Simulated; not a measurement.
# Charge transition levels of F started on a N site in zincblende BN

Supercell of 64 atoms (a = 7.212 Å, b = 7.212 Å, c = 7.212 Å, α = 90.00°, β = 90.00°, γ = 90.00°), the single k point (¼, ¼, ¼) without its symmetry partners, the program with PAW and plane waves, without spin–orbit coupling. Each charge state was relaxed with PBEsol; other functionals are single points on PBEsol atoms; where several starts ran, each row takes the lowest. The valence top and gap of the host come from its small cell on a dense mesh, with the band extrema sought between the mesh points, lined up by the mean potential. Energies hold the monopole and alignment terms (assumed dielectric constant 7.1) and put the Fermi level at the host's valence top.

PBEsol (host gap 4.30 eV):

| charge | energy less that of q = +2 (eV) | moment (μB) | nearest atoms to the placed atom or the middle of the vacant sites (Å) |
| --- | --- | --- | --- |
| +2 | 0.000 | 0 (no spin) | B 1.80, B 1.80, B 1.80, B 1.81 |
| +1 | 2.524 | 1.0 | B 1.59, B 1.89, B 1.89, B 1.89 |
| 0 | 5.992 | 0 (no spin) | B 1.51, B 1.95, B 1.95, B 1.95 |
| −1* | 11.591 | 1.0 | B 1.49, B 1.78, B 2.16, B 2.16 |

(1) Where do the PBEsol transition levels lie? A level (q/q′) is [E(q′) − E(q)]/(q − q′).

r²SCAN (host gap 5.01 eV):

```csv
charge,energy less that of q = +2 (eV),moment (μB),nearest atoms to the placed atom or the middle of the vacant sites (Å)
+2,0.000,0 (no spin),"B 1.80, B 1.80, B 1.80, B 1.81"
+1,3.167,1.0,"B 1.59, B 1.89, B 1.89, B 1.89"
0,7.332,0 (no spin),"B 1.51, B 1.95, B 1.95, B 1.95"
−1,13.180,1.0,"B 1.49, B 1.78, B 2.16, B 2.16"
```

(2) Where do the r²SCAN transition levels lie? A level (q/q′) is [E(q′) − E(q)]/(q − q′).

* the charge sits partly or wholly in a band of the host, so this cell can't place a level with this state, and a match or miss with it says little.

A level within a few tenths of an eV of an edge may be shallow, or near the edge only because that functional's gap is too small. A cell of this size at one k point can't place a shallow carrier.

Semilocal functionals tend to spread a hole or an electron that a hybrid traps.

Each state relaxed from few starts and may have missed a lower structure; the structure can change with the charge, also beyond the atoms listed.

By PBEsol the host's top filled band at this k point lies 0.38 eV below the valence top and its lowest empty band 1.15 eV above the conduction edge. A charge in those bands shifts the levels by as much, and the point-charge term doesn't apply to it.

A level outside the gap means that one of its two charge states isn't stable for a Fermi level in the gap, in this cell.

Answers

(1) Among the charges computed, from the valence top: (+2/+1) at 2.52 eV; (+1/0) at 3.47 eV; (0/−1) at 5.60 eV (with a starred state), above the gap.

(2) Among the charges computed, from the valence top: (+2/+1) at 3.17 eV; (+1/0) at 4.17 eV; (0/−1) at 5.85 eV, above the gap.

Fluorine on the nitrogen site acts as a deep double donor in both functionals, with (+2/+1) somewhat above midgap and (+1/0) high in the gap. Fluorine brings two more valence electrons than nitrogen, so the +2 state has the electron count of the host and keeps four nearly equal B contacts. The added electrons probably enter orbitals that are B–F antibonding and largely of boron character. Moving towards one boron relieves that antibonding: from +2 to neutral the shortest contact contracts from 1.80 to 1.51 Å while the other three lengthen. Even the shortest remains long for a B–F bond. The −1 row breaks the pattern of three equal long contacts, but gives no secure evidence of a bound acceptor state.

The +1 state has its own Fermi-level window, so the two electrons are lost one at a time, with a paramagnetic state between. Both donor levels keep nearly the same depth below the conduction edge in the two functionals. A neutral triplet remains untested and, if lower in energy, would move (+1/0) down.

Time and hardware: 14 of the runs behind this (inputs of 2 to 64 atoms) took 0.5 to 13 s of wall time each (median 4.3 s), on 4 to 8 threads of AMD EPYC 7R13 or Arm Neoverse V2 (where recorded), plus one NVIDIA GB300 or H100 GPU for 12 of the runs. Of these: PBEsol single point (3 runs, 2 to 12 atoms), 0.5 to 3.6 s each on 7 to 8 threads, plus one NVIDIA GB300 GPU for 2 of the runs; r2SCAN single point (7 runs, 2 to 64 atoms), 0.9 to 5.9 s each on 4 to 8 threads, plus one NVIDIA GB300 or H100 GPU for 6 of the runs; PBEsol relaxation (3 runs, 64 atoms), 12 to 13 s each on one NVIDIA H100 GPU, with 4 threads. Launch command of the longest: `dft run in.yaml --threads 4 --pin off --max-ram 42750MiB --runs-dir r --events-out ev --progress --plain --backend cuda --devices 0, --max-vram 37GiB`. Each time covers all that its run computed. Some machines were shared, so the times are rough. The program was a development build.
